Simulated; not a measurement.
Computed with DFT PBE, scalar-relativistic, plane waves, PAW. Cutoff 420 eV, Γ-centred meshes of about 0.25 Å⁻¹ or finer for metals and 0.3 Å⁻¹ for insulators (2π included), Gaussian smearing. Collinear spin where magnetic atoms keep a moment.

This relaxed VSnTe3 cell comes from a structure search over trial cells. It has ferromagnetic moments up to 1.7 μB.

```yaml
crystal:
  lattice:
    - [4.01153, 0.00000, 0.00000]
    - [-2.00577, 3.47409, 0.00000]
    - [0.00000, 0.00000, 10.90315]
  atoms:
    - { symbol: V, position: [0.33333, 0.66667, 0.15457] }
    - { symbol: Sn, position: [0.00000, 0.00000, 0.53577] }
    - { symbol: Te, position: [0.00000, 0.00000, 0.01873] }
    - { symbol: Te, position: [0.66667, 0.33333, 0.29938] }
    - { symbol: Te, position: [0.33333, 0.66667, 0.69655] }
```

Wave vectors count in units of this cell's reciprocal vectors.

Question: Is it a true minimum?

Answer: It is unstable on this q mesh. The phonons on a 2×2×1 q mesh of the computed 5-atom cell go imaginary, to 74i cm⁻¹ at q = (0.00, -0.50, 0.00). (Phonon run: 12×12×4 k mesh, Gaussian smearing of 0.10 eV.) A kick in a repeat of the cell lowered it by 8 meV/atom on a coarse mesh, into Pm, which no converged run confirmed. The optical modes at Γ run from 30 to 208 cm⁻¹. V has 6 Te at 2.75–2.80 Å; around Sn lie 3 Te at 2.90 Å and 3 Te at 3.47 Å; Te on its first site is surrounded by 3 V at 2.75 Å; Te on its second site has 3 V at 2.80 Å; 1 more site not described. The phonon run warned that its eigensolver hadn't fully converged.

Weakly bound directions are ill-defined at this level, which has no dispersion term. Spin–orbit coupling, which can matter for Te, is left out. Phonons of metals hang on the k mesh and the smearing.

Wall time of the runs, where recorded: PBE cell relaxation (5 atoms), 4.1 min on one thread; PBE phonon run, 21 min on 3 threads. They ran on Intel Xeon 6975P-C (Granite Rapids). Launch command of the longer: `dft run input.yaml --threads 3 --pin off --max-ram 7680MiB --backend cpu --events-out ev --progress --plain --runs-dir out`. The times give a sense of scale, and aren't a controlled comparison. The hosts were shared, and the program was a development build.
